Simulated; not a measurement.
Zincblende MgSe: an output whose functional has been blanked. The cell was relaxed with r2SCAN and then strained (uniaxial +5.43 % along x, other directions held), with the atoms relaxed again with r2SCAN; k points keep the names of the unstrained zone.

```
CELL_PARAMETERS angstrom
0.00000 2.97354 2.97354
3.13500 0.00000 2.97354
3.13500 2.97354 0.00000
ATOMIC_POSITIONS crystal
Mg 0.00000 0.00000 0.00000
Se 0.25000 0.25000 0.25000
```

```
scf.n_extra_bands = 4 over 13 filled bands (N_el = 26.0): the run solves 17 bands
Pseudopotential: Mg, paw, valence charge 10, recommended cutoff 420 eV
Pseudopotential: Se, paw, valence charge 16, recommended cutoff 420 eV
Crystal: 2 atoms, lattice volume = 55.439 Å³
Basis set: ecut = 420 eV, 1079 PW (Γ)
Symmetry: 8 space group operations
Space group: I-4m2 (ITA 119)
k-points: 30 of 216 (time reversal used)
[warm-up without exact exchange]
SCF 1 stopped early in 2 iterations: F = -7395.377684 eV  dr2 = 2.86e-5
[exact exchange on]
preconditioner: auto → none  [insulator: Δε(μ)=3.270 eV  ℏωp=14.1 eV]
SCF 2 stopped early in 6 iterations: F = -7397.360303 eV  dr2 = 4.67e-7
hybrid outer 1: dexx = +4.176e-3 eV, tail = 5.21e-5 eV
SCF 3 converged in 4 iterations: F = -7397.360366 eV  dr2 = 4.11e-9
hybrid outer 2: dexx = +2.181e-7 eV, tail = 2.82e-8 eV, Δε = 1.25e-3 eV
hybrid SCF converged: 2 outer / 10 inner (+2 warm-up)
Free energy (F): -7397.360366 eV
Fermi energy:    3.100669 eV
--- Per-component energies (eV) ---
  E_band       = -869.229497
  E_kinetic    = 194.079085
  E_local      = -4474.177520
  E_nonlocal   = -502.342772
  E_hartree    = 1970.648923
  E_xc         = -107.726028
  E_vxc        = -109.276607
  E_exx        = -119.728582
  E_paw        = -2109.388179
  E_vpaw       = 320.645192
  E_ewald      = -2247.618842
  E_core_change = -1.105861
--- Forces (eV/Å), atoms counted from 1 ---
  atom   1  Mg      0.00000      0.00000      0.00000
  atom   2  Se      0.00000      0.00000      0.00000
--- Stress (GPa, compression-positive) ---
       -3.144701       0.000000       0.000000
        0.000000      -1.802943       0.000000
        0.000000       0.000000      -1.802943
  P = ⅓ Tr σ = -2.2502 GPa (-22.502 kbar)
--- Band table (eV; the first three rows and the last of 30) ---
  k-point 0: bands = […, -41.3089, -41.2988, -9.4482, 2.9395, 3.1007, 3.1007, 6.4058, 11.1199, 11.1438, 11.1438]
  k-point 1: bands = […, -41.3090, -41.2990, -9.3200, 1.8837, 2.8665, 3.0214, 7.4808, 10.8542, 11.3595, 11.4449]
  k-point 2: bands = […, -41.3092, -41.2994, -9.0393, 0.3832, 2.6326, 2.8766, 8.1163, 10.9740, 11.4272, 11.6432]
  k-point 29: bands = […, -41.3100, -41.2996, -8.6731, 0.3766, 1.3706, 1.7019, 8.3617, 9.8768, 12.0014, 12.6156]
```

Levels at the listed points, from bands.tsv (eV from the Fermi energy, bands near the gap, counted from 0):
```tsv
# k_distance	band_8	band_9	band_10	band_11	band_12	band_13	band_14	band_15	band_16
# fermi_ev = 3.100669
# [0, 0, 0] at k_distance = 0.000000
# [-0.5, -0.5, 0] at k_distance = 1.056515
# [-0.375, -0.375, 0.25] at k_distance = 1.420558
# [-0.375, 0, 0.375] at k_distance = 2.045522
# [0, 0, 0.5] at k_distance = 2.687070
# [-0.5, -0.25, 0.25] at k_distance = 3.434139
# levels_relative_to = fermi_ev
0.000	-44.400	-12.549	-0.161	0.000	0.000	3.305	8.019	8.043	8.043
1.057	-44.400	-11.777	-2.987	-1.279	-1.248	4.256	5.613	11.589	11.631
1.421	-44.400	-11.799	-2.700	-1.996	-1.033	5.093	7.056	9.897	10.160
2.046	-44.400	-11.799	-2.700	-1.996	-1.033	5.093	7.056	9.897	10.160
2.687	-44.400	-11.985	-3.326	-0.574	-0.291	4.961	7.672	8.096	9.011
3.434	-44.400	-11.773	-2.570	-1.942	-1.445	5.831	7.739	8.037	8.353
```
In order the rows are Γ, X, U, K, L, W.

**Question.** Which level of theory was used?
A. LC-ωPBE
B. HSE06
C. PBE0
D. Hartree-Fock

**Answer.** B. HSE06. The exchange loop and the term E_exx show exact exchange. HSE06 gives a direct gap of 3.31 eV at Γ. Among hybrids the size of the gap and of E_exx follows the share and range of exact exchange. The stress of a hybrid is loosely converged here. Within one family of functionals the choice rests on the size of the gap and stress, not on a line of the log.

The cell comes from a prototype generator: it can be a known phase or a hypothetical one. Spin polarisation is off.

Spin-orbit coupling is left out.

The meshes of the hybrids are coarse, so their gaps aren't converged to the digits shown.

Time and hardware: the HSE06 single point behind this (2 atoms in its input) took 32 s of wall time on 4 threads (processor not recorded). The program was a development build.
